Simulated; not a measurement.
**Relaxing an invented SmZn3I2 structure**

The calculation used DFT PBE, scalar-relativistic, plane waves, PAW, and for the lanthanide a 4f-in-core norm-conserving potential. Cutoff 690 eV, Gaussian smearing, Γ-centred meshes. Cell and atoms relax first on a coarse mesh, the cell is then made exact in the group found at 0.06 to 0.08 Å, and last on a converged mesh; the steps can't lower the symmetry of their start. No spin polarisation.

A trial structure of SmZn3I2 was built thus: species swapped into a database cell of La2MgAl3 (R-3m, No. 166), with I on the La sites, Sm on the Mg sites and Zn on the Al sites. Its size is a rough estimate.

```cif
data_structure
_symmetry_space_group_name_H-M 'P 1'
_symmetry_Int_Tables_number 1
_cell_length_a 6.3125
_cell_length_b 6.3125
_cell_length_c 6.3125
_cell_angle_alpha 60.961
_cell_angle_beta 60.961
_cell_angle_gamma 60.961
_cell_volume 181.72
loop_
_atom_site_label
_atom_site_type_symbol
_atom_site_fract_x
_atom_site_fract_y
_atom_site_fract_z
_atom_site_occupancy
Sm1 Sm 0.00000 0.00000 0.00000 1
Zn1 Zn 0.00000 0.50000 0.00000 1
Zn2 Zn 0.50000 0.00000 0.00000 1
Zn3 Zn 0.00000 0.00000 0.50000 1
I1 I 0.61888 0.61888 0.61888 1
I2 I 0.38112 0.38112 0.38112 1
```

The zero of energy is the elements' standard structures at the same level; no fitted shifts are applied.

**Question.** Describe the relaxed structure.

**Answer.** The symmetry stays R-3m (No. 166). The volume per atom shrinks by 14.5 %, from 30.3 to 25.9 Å³. The shortest distance goes from 3.16 Å (Sm–Zn) to 2.91 Å (Zn–Zn). The ratio c/a of the conventional cell changes by a factor of 1.14. Conventional cell: a = 5.815 Å, c = 15.924 Å. Sm is surrounded by 6 Zn at 3.14 Å and 6 I at 3.41 Å; Zn is surrounded by 4 Zn at 2.91 Å, 2 Sm at 3.14 Å and 6 I at 3.57–3.65 Å; I is surrounded by 3 Sm at 3.41 Å, 3 I at 3.56 Å, 9 Zn at 3.57–3.65 Å and 1 I at 4.13 Å.

```xyz
6
Lattice="2.9075 1.6787 5.3078 -2.9075 1.6787 5.3078 0.0000 -3.3573 5.3078" Properties=species:S:1:pos:R:3 pbc="T T T"
Sm    0.0000    0.0000    0.0000
Zn   -1.4538    0.8393    2.6539
Zn    1.4538    0.8393    2.6539
Zn    0.0000   -1.6787    2.6539
I     0.0000    0.0000   10.0282
I     0.0000    0.0000    5.8954
```

**Question.** Give its energy and gap.

**Answer.** The energy over the elements is −0.30 eV/atom. The gap on the 6×6×6 mesh of the 6-atom cell is 0 eV (a metal).

The last run used Gaussian smearing of 0.10 eV. These runs have no spin–orbit coupling, which can matter for I. An odd number of valence electrons (the lanthanide is held trivalent, its 4f shell in the core) allows no gap without spin; another valence of the lanthanide, a larger cell or a magnetic state could open one. The reference form of I is held partly by dispersion forces, which this level lacks. Symmetry constrained the relaxation, so the result can be a saddle point. Another cell of the same search, in P-3m1, lies 200 meV/atom lower, so this cell isn't the stable form at this level.

The lanthanide is trivalent by construction, without f bands, f moments or other valences. The reference runs of the other elements, and any phases without the lanthanide, used 420 eV, which shifts energies against them by under 10 meV/atom. The lanthanide's reference is the lowest of its hcp, dhcp and fcc cells.

Timing: 3 of the runs behind this (PBE cell relaxation; inputs of 6 atoms) needed 28 s to 6 min of wall time each, on one thread of Intel Xeon 6975P-C (Granite Rapids). Launch command: `dft run input.yaml --threads 1 --pin off --max-ram 2816MiB --backend cpu --events-out ev --progress --plain --runs-dir out`. The hosts were shared, so the times are rough. The program was a development build.
